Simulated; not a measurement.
## Relaxing beryllium (beta-Sn type)

Level of theory: DFT, PBEsol, plane waves (420 eV) with PAW, scalar-relativistic. The PAW files were generated under PBE, with cores re-solved for the functional.

k-point mesh 16×16×11, Fermi-Dirac smearing 0.1 eV, no spin polarisation. Cell and atoms relax.

Starting structure:

```cif
data_structure
_symmetry_space_group_name_H-M 'P 1'
_symmetry_Int_Tables_number 1
_cell_length_a 3.0065
_cell_length_b 3.0065
_cell_length_c 3.0065
_cell_angle_alpha 97.454
_cell_angle_beta 97.454
_cell_angle_gamma 137.779
_cell_volume 17.04
loop_
_atom_site_label
_atom_site_type_symbol
_atom_site_fract_x
_atom_site_fract_y
_atom_site_fract_z
_atom_site_occupancy
Be1 Be 0.00000 0.00000 0.00000 1
Be2 Be 0.75000 0.25000 0.50000 1
```

**Question.** What cell does the relaxation end in?

**Answer.** P6_3/mmc with a = 2.257 Å, c = 3.552 Å (c/a = 1.573); 7.84 Å³ per atom against 8.52 at the start (-8.0 %).

The cell has left the beta-Sn structure type; it ends in P6_3/mmc.

**Question.** How much energy does the relaxation gain?

**Answer.** 783.3 meV per atom.

The k-point mesh keeps fewer symmetry operations than the starting structure has, so the cell can leave it.

Run time: the PBEsol relaxation behind this (2 atoms in its input) took 20 s on 2 threads (processor not recorded). The program was a development build.
